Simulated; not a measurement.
## PdS, one cell by several methods

```
CELL_PARAMETERS angstrom
0.00000 2.52654 2.52654
2.52654 0.00000 2.52654
2.52654 2.52654 0.00000
ATOMIC_POSITIONS crystal
Pd 0.00000 0.00000 0.00000
S 0.50000 0.50000 0.50000
```

Atoms are numbered in the order listed.

The structure comes from a relaxation in the same program, started in the rocksalt type, and has space group Fm-3m. Whether it is a known phase or the ground state wasn't checked.

Spin polarisation is left out, and whether a magnetic state lies lower isn't shown here.

Methods: DFT, PBE, PAW with the program's default frozen-core files, scalar-relativistic; DFT, PBE, all-electron PAW with datasets made for the crystal, scalar-relativistic; DFT, PBE, all-electron LAPW, scalar-relativistic.

For PAW: a Γ-centred 12×12×12 k mesh, Fermi–Dirac smearing of 0.08 eV, cutoff 420 eV, no spin polarisation. The crystal-made all-electron datasets (AE datasets) take a cutoff of 280 eV at this cell. LAPW targets a basis error of 1 meV/atom. The runs share mesh, smearing and spin set-up. Plane-wave (PAW) pressures include the program's estimate of the Pulay term.

Stress and pressure are positive in compression.

Levels count from the Fermi level.

```tsv
quantity	PAW	AE datasets	LAPW
pressure (GPa)	0.04	0.04	0.05
highest filled level at U (eV)	-0.144	-0.144	-0.144
lowest empty level at U (eV)	4.471	4.475	4.474
highest filled level at Γ (eV)	-1.389	-1.389	-1.389
lowest empty level at Γ (eV)	3.629	3.633	3.632
highest filled level at X (eV)	-1.058	-1.057	-1.057
lowest empty level at X (eV)	2.581	2.583	2.583
```

PAW's pressure differs from the LAPW value by about 0.01 GPa or less.

Run times: 3 timed runs behind this (inputs of 2 atoms) took 11 to 18 s of wall time each, on one thread (processor not recorded). The program was a development build.
